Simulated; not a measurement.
Elements on the sites of an ideal fluorite lattice, at a guessed lattice constant:

```
CELL_PARAMETERS angstrom
4.91989 2.45995 -2.45995
2.45995 4.91989 2.45995
4.91989 -2.45995 2.45995
ATOMIC_POSITIONS crystal
N 0.45833 0.33333 0.62500
O 0.79167 0.66667 0.62500
O 0.95833 0.33333 0.12500
O 0.29167 0.66667 0.12500
O 0.62500 0.00000 0.12500
O 0.12500 0.00000 0.62500
O 0.37500 0.00000 0.87500
O 0.70833 0.33333 0.87500
O 0.87500 0.00000 0.37500
O 0.20833 0.33333 0.37500
O 0.54167 0.66667 0.37500
O 0.04167 0.66667 0.87500
Ti 0.00000 0.00000 0.00000
Ti 0.66667 0.66667 0.00000
Sn 0.83333 0.33333 0.50000
Ta 0.50000 0.00000 0.50000
Ta 0.16667 0.66667 0.50000
Bi 0.33333 0.33333 0.00000
```

Cell and atoms were relaxed without symmetry on coarser meshes and computed once more. Computed with DFT PBE, scalar-relativistic, plane waves, PAW.

Settings: cutoff 420 eV, Γ-centred mesh 4×4×4 on the computed 18-atom cell, Gaussian smearing of 0.02 eV; no spin polarisation.

The relaxation ran on 2×2×2 (shifted) and then 3×3×3 k points with a smearing of 0.1 eV, from sites shaken by 0.02 Å.

**Question.** What does the relaxation give?

**Answer.** A volume of 12.24 Å³/atom and a gap on the mesh of 2.27 eV. It lies 2.22 eV/atom below the elements' standard states (static lattices, no corrections for gases). The atoms leave their sites by 0.67 Å (root mean square) and 1.27 Å at most, and the cell stretches by up to 7.0 % at fixed volume, so the lattice hasn't survived.

```yaml
crystal:
  lattice:
    - [5.46372, 2.66181, -2.57052]
    - [2.93152, 4.96870, 2.61493]
    - [5.55206, -2.48393, 2.92507]
  atoms:
    - { symbol: N, position: [0.49154, 0.36952, 0.58970] }
    - { symbol: O, position: [0.67191, 0.66958, 0.61141] }
    - { symbol: O, position: [0.00321, 0.26324, 0.19905] }
    - { symbol: O, position: [0.14761, 0.73974, 0.13313] }
    - { symbol: O, position: [0.60825, 0.05550, 0.22135] }
    - { symbol: O, position: [0.23049, 0.94404, 0.54078] }
    - { symbol: O, position: [0.43278, 0.99314, 0.85631] }
    - { symbol: O, position: [0.81794, 0.28224, 0.87431] }
    - { symbol: O, position: [0.87177, 0.95856, 0.46495] }
    - { symbol: O, position: [0.17187, 0.37768, 0.47650] }
    - { symbol: O, position: [0.53553, 0.62989, 0.20173] }
    - { symbol: O, position: [0.97790, 0.64918, 0.83919] }
    - { symbol: Ti, position: [0.90814, 0.06085, 0.12884] }
    - { symbol: Ti, position: [0.69359, 0.64723, 0.90205] }
    - { symbol: Sn, position: [0.87315, 0.29116, 0.53300] }
    - { symbol: Ta, position: [0.49148, 0.04711, 0.53406] }
    - { symbol: Ta, position: [0.25114, 0.66441, 0.42982] }
    - { symbol: Bi, position: [0.30568, 0.36219, 0.97566] }
```

Spin-orbit coupling is left out, which matters for the bands of heavy elements.

Cost: 2 runs of about 11 core-minutes in all (earlier runs that led there not counted), on Arm Neoverse V2 (shared hosts).